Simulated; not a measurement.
A calculation with the unnamed code. Plane-wave DFT: natural occupations of the f shells on orthogonalised atomic orbitals at the end of the run, rising, by spin; atoms or cell relaxed as the task says.

```
cell
1.0
     4.0815    7.0693    0.0000
    -4.0815    7.0693    0.0000
     0.0000    4.7129    7.9237
Cs Gd S
4 4 8
Direct
  0.4969 0.4946 0.5083
  0.4901 0.0016 0.5082
  0.0009 0.5068 0.5009
  0.0020 0.0034 0.5047
  0.0028 0.0013 0.9979
  0.9949 0.4894 0.0090
  0.4984 0.9940 0.0011
  0.4989 0.4969 0.9979
  0.7205 0.7342 0.8179
  0.7323 0.2278 0.8178
  0.2285 0.7302 0.8151
  0.2263 0.2231 0.8172
  0.2776 0.2793 0.1756
  0.2737 0.7676 0.1949
  0.7707 0.2728 0.1806
  0.7706 0.7725 0.1830
```

Starting moments (μB): Gd number 1 7.58, Gd number 2 7.58, Gd number 3 7.58, Gd number 4 7.58; others 0.

| quantity | value |
| --- | --- |
| cell charge | 0 e |
| spin | collinear |
| scf start | atoms |
| lower state search | off |
| functional | PBEsol |
| wave cutoff | 420 eV |
| k mesh | 2, 2, 2 |
| k shift | 0, 0, 0 mesh steps |
| gaussian smearing | 0.02 eV |
| task | relax atoms |

Problem. How are the f shells occupied at the end?

Solution. 

| shell atom | shell element | shell spin | shell occupation 1 (e) | shell occupation 2 (e) | shell occupation 3 (e) | shell occupation 4 (e) | shell occupation 5 (e) | shell occupation 6 (e) | shell occupation 7 (e) |
| --- | --- | --- | --- | --- | --- | --- | --- | --- | --- |
| 5 | Gd | up | 1 | 1 | 1 | 1 | 1 | 1 | 1 |
| 5 | Gd | down | 0 | 0.01 | 0.01 | 0.01 | 0.03 | 0.03 | 0.04 |
| 6 | Gd | up | 1 | 1 | 1 | 1 | 1 | 1 | 1 |
| 6 | Gd | down | 0 | 0.01 | 0.01 | 0.01 | 0.03 | 0.03 | 0.04 |
| 7 | Gd | up | 1 | 1 | 1 | 1 | 1 | 1 | 1 |
| 7 | Gd | down | 0 | 0.01 | 0.01 | 0.01 | 0.03 | 0.03 | 0.04 |
| 8 | Gd | up | 1 | 1 | 1 | 1 | 1 | 1 | 1 |
| 8 | Gd | down | 0 | 0.01 | 0.01 | 0.01 | 0.03 | 0.03 | 0.04 |

Caveats: Gd without a U keeps its half-filled shell, but its 4f levels lie too near the Fermi level; occupations loosely converged; open f or d shells may hold a state above the lowest.

Cost: 4 timed runs behind this (inputs of 4 to 16 atoms) needed 7.6 to 35 s of wall time each, on 8 threads of Arm Neoverse V1. Of these: PBEsol cell relaxation (2 runs, 4 atoms), 9.8 to 29 s each; PBEsol relaxation (16 atoms), 35 s. Launch command: `dft run input.yaml --threads 8 --pin off --max-ram 14336MiB --backend cpu --events-out ev --progress --plain --runs-dir out`. This isn't a like-for-like benchmark. The hosts were shared, so the times are rough. The program was a development build.
